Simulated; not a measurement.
This input for rocksalt-structured PaAs was spoiled on purpose:

```yaml
crystal:
  lattice:
    - [0.0, 2.8945759431, 2.8945759431]
    - [2.8945759431, 0.0, 2.8945759431]
    - [2.8945759431, 2.8945759431, 0.0]
  atoms:
    - { symbol: pa, position: [0.5, 0.5, 0.5], spin: 2.0 }
    - { symbol: As, position: [0.0, 0.0, 0.0] }
basis:
  ecutwfc: 420
  ecutrho_ratio: 4
kpoints:
  mp_grid: { grid: [10, 10, 10] }
hamiltonian:
  xc: pbe
scf:
  occupations: { method: gaussian, width: 0.05 }
  max_iter: 60
output:
  forces: true
  stress: true
magnetization:
  spin_polarized: true
```

Launched as:
```sh
dft run input.yaml --threads 2 --pin off --max-ram 3072MiB --backend cpu --events-out ev --progress --plain --runs-dir out
```

What is wrong with it?

An unknown element. Against the sound input: crystal.atoms[0].symbol: "Pa" → "pa" (the cap on iterations is only a precaution).

What the program printed:

```
Error: YAML parse error: error: line 7 column 17: `pa` is not an element symbol (H … Og, case-exact)
```

The input was refused before any iteration. Cost: 0.01 s on 2 threads of Arm Neoverse V1, on a shared host, peak memory 0.05 GiB. The run before the change (PBE, 420 eV, 10×10×10 mesh) gave:

| run | P (GPa) | gap on the mesh (eV) | cell moment (μB) | largest force component (eV/Å) |
| --- | --- | --- | --- | --- |
| sound | 0.0 | metal | 0.00 | 0.000 |

The two runs also differ in their start: the sound one had the moments 0.05, 0.00 μB typed, and went on from the state of an earlier run.

The cell was built from a prototype; rock salt is the usual structure of such lanthanide and actinide compounds.
